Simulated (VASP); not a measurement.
# Settings for Pt: energy difference of two geometries

Pt, P6_3/mmc (no. 194), 2 atoms in the cell. PBEsol, energy difference of two geometries; PAW potentials Pt (PBE set). VASP 6.6.1.

Wanted: energy difference within 0.5 meV/atom.

What the run is for: energy difference; Second geometry: volume scaled by 0.94.

The series start from Plane-wave cutoff (eV): 300; Smearing width (eV): 0.1; k-point mesh: 15 × 15 × 8; Precision mode (PREC): Accurate; Electronic algorithm: ALGO=Normal; Electronic threshold (eV): 1e-6. Each series keeps the choices made before it, and each single choice may use up half of a tolerance. Times cover all steps of a run.

## Plane-wave cutoff (eV)

| Plane-wave cutoff (eV) | Energy difference (meV/atom) |
|---|---|
| 180 | -55.26 |
| 230 | -19.69 |
| 260 | -21.42 |
| 300 | -21.20 |
| 340 | -20.89 |
| 400 | -20.88 |
| 480 | -20.96 |
| 580 | -21.00 |
| 720 (reference) | -21.05 |

Chosen: 300, the loosest value from which every tighter one stays within half of the tolerance.

## Smearing width (eV)

| Smearing width (eV) | Energy difference (meV/atom) | Time (s) |
|---|---|---|
| 0.4 | -21.22 | 34 |
| 0.3 | -21.26 | 34 |
| 0.2 | -20.97 | 34 |
| 0.15 | -21.04 | 30 |
| 0.1 | -21.20 | 36 |
| 0.05 (reference) | -21.34 | 30 |

Chosen: 0.1.

These runs use the 15 × 15 × 8 mesh, and narrower widths need denser meshes.

## k-point mesh

| k-point mesh | Energy difference (meV/atom) | Time (s) |
|---|---|---|
| 5 × 5 × 3 | -10.69 | 6.9 |
| 6 × 6 × 3 | -28.17 | 7.9 |
| 8 × 8 × 4 | -18.80 | 11 |
| 10 × 10 × 5 | -21.92 | 14 |
| 12 × 12 × 6 | -21.20 | 19 |
| 15 × 15 × 8 | -21.20 | 36 |
| 18 × 18 × 9 | -21.80 | 37 |
| 22 × 22 × 11 | -21.32 | 60 |
| 26 × 26 × 13 (reference) | -21.69 | 89 |

Chosen: 26 × 26 × 13; the next looser run is off by more than half of the tolerance, so convergence isn't shown beyond this value.

## Precision mode (PREC)

| Precision mode (PREC) | Energy difference (meV/atom) | Time (s) |
|---|---|---|
| SingleN | -21.71 | 65 |
| Normal | -21.69 | 60 |
| Accurate (reference) | -21.69 | 89 |

Chosen: SingleN.

## Electronic algorithm

| Electronic algorithm | Energy difference (meV/atom) |
|---|---|
| ALGO=Normal | -21.71 |
| ALGO=Fast | -21.71 |
| ALGO=VeryFast | -21.71 |
| ALGO=All ISEARCH=1 | -21.71 |
| ALGO=All ISEARCH=0 | -21.71 |
| ALGO=Damped TIME=0.4 | -21.71 |
| ALGO=Damped TIME=0.1 | -21.71 |

Chosen: ALGO=Normal.

## Electronic threshold (eV)

| Electronic threshold (eV) | Energy difference (meV/atom) |
|---|---|
| 0.001 | -21.70 |
| 0.0001 | -21.71 |
| 1e-5 | -21.71 |
| 1e-6 | -21.71 |
| 1e-7 | -21.71 |
| 1e-8 (reference) | -21.71 |

Chosen: 0.001.

## All choices together

| Input | Energy difference (meV/atom) | Time (s) |
|---|---|---|
| the program's defaults (naive) | -25.37 | 3.6 |
| chosen settings | -21.70 | 48 |
| reference settings throughout | -21.55 | 409 |

The chosen settings stay within the tolerance of the reference run, but the reference itself isn't shown to be converged in: k-point mesh.

## The input

INCAR:
```
GGA = PS ; ISMEAR = 2
SIGMA = 0.1 ; LWAVE = F
LCHARG = F ; ISIF = 2
PREC = SingleN ; LASPH = T
LREAL = F ; ALGO = Normal
EDIFF = 0.001 ; NELM = 120
GGA_COMPAT = F ; ENCUT = 300
```

KPOINTS:
```
Automatic mesh
0
Gamma
  26 26 13
  0 0 0
```

POSCAR.step1:
```
Pt
1.0
    2.7606656158      0.0000000000      0.0000000000
   -1.3803328079      2.3908065546      0.0000000000
    0.0000000000      0.0000000000      4.7921340000
Pt
2
Direct
    0.3333333333      0.6666666667      0.2500000000
    0.6666666667      0.3333333333      0.7500000000
```

POSCAR.step2:
```
Pt
1.0
    2.7043096880      0.0000000000      0.0000000000
   -1.3521548440      2.3420008895      0.0000000000
    0.0000000000      0.0000000000      4.6943078975
Pt
2
Direct
    0.3333333333      0.6666666667      0.2500000000
    0.6666666667      0.3333333333      0.7500000000
```

Commands (each step's output is kept before the next begins):
```
cat potpaw_PBE.64/Pt/POTCAR > POTCAR
cp POSCAR.step1 POSCAR
mpirun -np 1 vasp_std > vasp.out
cp POSCAR.step2 POSCAR
mpirun -np 1 vasp_std > vasp.out
```

The chosen input took VASP 6.6.1 48 s on 1 core (Intel Xeon Platinum 8259CL @ 2.50GHz (Skylake/Cascade Lake)), a shared host.

## An input that fails: one k point for a small cell

The electronic loop stops at its limit of 91 steps.

k mesh: 15 × 15 × 8 becomes 1 × 1 × 1.

Changes against the starting input:
```
- NELM = 120
+ NELM = 91
```
